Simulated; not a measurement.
All numbers below come from DFT PBE, scalar-relativistic, plane waves, PAW. Settings: cutoff 420 eV, Γ-centred meshes spaced at most about 0.3 Å⁻¹, and about 0.25 Å⁻¹ or finer for metals (2π included), Gaussian smearing. No spin polarisation.

All energies are static (0 K, no zero-point motion).

Two forms of Si3S2 were relaxed alike.

A.

```
CELL_PARAMETERS angstrom
1.73123 0.99952 9.11946
-1.73123 0.99952 9.11946
0.00000 -1.99905 9.11946
ATOMIC_POSITIONS crystal
Si 0.00000 0.00000 0.00000
Si 0.18668 0.18668 0.18668
Si 0.81332 0.81332 0.81332
S 0.38091 0.38091 0.38091
S 0.61909 0.61909 0.61909
```

B.

```
CELL_PARAMETERS angstrom
-2.42387 2.42387 3.66474
2.42387 -2.42387 3.66474
2.42387 2.42387 -3.66474
ATOMIC_POSITIONS crystal
Si 0.66825 0.66825 0.00000
Si 0.33175 0.33175 0.00000
Si 0.00000 0.00000 0.00000
S 0.75000 0.25000 0.50000
S 0.25000 0.75000 0.50000
```

Question: Which form is favoured at zero pressure, and by what margin per atom?

Answer: A is lower, by 270 meV/atom. A has space group R-3m (No. 166), 18.9 Å³/atom and no gap on its mesh; B has space group I4/mmm (No. 139), 17.2 Å³/atom and no gap. Counting S atoms around Si (those within 1.25 times the shortest such distance or 1.15 times the sum of covalent radii; the shortest distance is added where it is long for a bond; a slash parts the counts of unlike sites), A has Si 3 from 3.4 Å/6 and B has Si 4/8 from 3.0 Å. A holds Si–Si nets (shortest 2.28 Å); B holds Si–Si chains (shortest 2.43 Å). Even the lower one lies +0.06 eV/atom against the reference forms of the elements (uncorrected), so neither is stable at this level. In A, Si on a site of symmetry -3m is surrounded by 6 S at 2.39 Å; around Si on a site of symmetry 3m lie 3 Si at 2.28 Å; S has 3 Si at 2.39 Å. In B, around Si on a site of symmetry 4mm lie 2 Si at 2.43–2.47 Å and 4 S at 2.50 Å; Si on a site of symmetry 4/mmm is surrounded by 2 Si at 2.43 Å; around S lie 4 Si at 2.50 Å. Both come from invented guesses. The lowest form computed isn't among them: it has space group P-1 (No. 2), 19.2 Å³/atom and lies 100 meV/atom below the best shown.

Weakly bound directions are ill-defined at this level, which has no dispersion term (R-3m), and this can change margins and order among such cells. Cells relaxed within their symmetry can be saddle points. Some candidate types were left out of the draw beforehand, so a known form may be missing.
